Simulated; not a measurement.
**La3InN (antiperovskite): a single-point run**

Wanted: a converged single-point run for La3InN (antiperovskite), and a check of what comes out. The structure is shown as the input types it.

Method: DFT r2SCAN, scalar-relativistic, plane waves, PAW.

1 further run of the same task is left out (it didn't finish).

## Step 1: The system as given

The structure is cubic, space group Pm-3m (No. 221). The conventional cell has a = 3.598 Å, b = 3.598 Å, c = 3.598 Å, α = 90.00°, β = 90.00°, γ = 90.00°. La (site symmetry 4/mmm) is surrounded by 2 N at 1.80 Å. Around In (site symmetry m-3m) lie 12 La at 2.54 Å. N (site symmetry m-3m) is surrounded by 6 La at 1.80 Å.

Coordinates:

```
CELL_PARAMETERS angstrom
3.59814 0.00000 0.00000
0.00000 3.59814 0.00000
0.00000 0.00000 3.59814
ATOMIC_POSITIONS crystal
La 0.00000 0.50000 0.50000
La 0.50000 0.00000 0.50000
La 0.50000 0.50000 0.00000
In 0.00000 0.00000 0.00000
N 0.50000 0.50000 0.50000
```

## Step 2: Running it

File input.yaml:

```yaml
crystal:
  lattice:
    - [3.59813733, 0.0, 0.0]
    - [0.0, 3.59813733, 0.0]
    - [0.0, 0.0, 3.59813733]
  atoms:
    - { symbol: La, position: [0.0, 0.5, 0.5] }
    - { symbol: La, position: [0.5, 0.0, 0.5] }
    - { symbol: La, position: [0.5, 0.5, 0.0] }
    - { symbol: In, position: [0.0, 0.0, 0.0] }
    - { symbol: "N", position: [0.5, 0.5, 0.5] }
basis:
  ecutwfc: 500
  ecutrho_ratio: 4
kpoints:
  mp_grid: { grid: [6, 6, 6] }
hamiltonian:
  xc: r2scan
scf:
  occupations: { method: gaussian, width: 0.05 }
  max_iter: 60
output:
  forces: true
  stress: true
```

Launch:

```sh
$ dft run input.yaml --threads 4 --pin off --max-ram 8192MiB --backend cpu --events-out ev --progress --plain --runs-dir out
```

Q: Will this input give a usable result? If not, why, and what should change?

This run ends as converged. It gives a pressure of 492 GPa, which is large; a structure far from rest gives such values too, whatever the setting.

The structure is squeezed far below its natural size. The shortest distance in the input is 1.80 Å, between atoms 1 (La) and 5 (N).

What to do: restore the intended size.

Time and hardware: of two timed runs behind this (inputs of 5 atoms), the shorter needed 2.7 s of wall time and the longer 4.6 s, on 4 threads of Arm Neoverse V1. Of these: r2SCAN single point, 4.6 s. The hosts were shared with other jobs. The program was a development build.
